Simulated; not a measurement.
# AsO₂: pressure against volume per atom

Equation of state of a cubic crystal from periodic Kohn-Sham density functional theory without spin; pressure corrected for the finite basis. The results are calculated, by a development build.

Cell of the first row (space group Fm-3m, No. 225):
```
AsO2
1.0
      0.0000     2.4381     2.4381
      2.4381     0.0000     2.4381
      2.4381     2.4381     0.0000
As O
1 2
Direct
  0.00000 0.00000 0.00000
  0.25000 0.25000 0.25000
  0.75000 0.75000 0.75000
```

Settings of every row: formula AsO2; structure type fluorite; functional r2SCAN; spin treatment none; k mesh 12x12x12; occupation method fermi-dirac; occupation width 0.1 eV; wave cutoff 500 eV; datasets soft-1 PAW; density cutoff ratio 4.

Limits: a cubic model structure, not a phase known at ambient conditions.

| row | volume per atom (Å³) | pressure (GPa) | energy above lowest point (meV/atom) |
| --- | --- | --- | --- |
| 1 | 9.662 | 9.34 | 11.5 |
| 2 | 9.977 | ? | ? |
| 3 | 10.292 | -3.21 | 0.81 |
| 4 | 10.607 | -8.084 | 12.05 |
| 5 | 10.922 | -12.206 | 32.11 |

Question: what pressure should row 2 give?

Worked fit of pressure. Take u = (V_r/V)^(2/3) − 1 with V_r = 10.45 Å³ an atom, which is twice the finite (Eulerian) strain; such expansions in the strain, on which the Birch-Murnaghan equation of state is built, carry the rest volume and the bulk modulus. The shown rows have u = 0.05366, 0.01021, -0.00989, -0.02902. Least squares give pressure = −5.7594 + 242.87 × u + 717.58 × u² GPa; a straight line predicts inner rows, each left out in turn, worse (root mean square 0.75 against 0.015 GPa). The rows lie off it by 0.001, -0.005, 0.007, -0.003 (root mean square 0.0046 GPa). The pressure vanishes at u = 0.0223, or V = 10.11 Å³ an atom, and there the bulk modulus at fixed shape and fractions is B = −V dP/dV = (2/3)(1 + u) dP/du = 187 GPa. The withheld row has u = 0.03136, so the fit gives −5.7594 + 242.87 × (0.03136) + 717.58 × (0.03136)² = 2.563 GPa.

The calculation gave 2.546 GPa. The fit lies 0.017 GPa (0.079 % of the column's range) above it; its largest miss of a shown row is 0.007 GPa.

The other values of row 2: energy above lowest point 0 meV/atom.
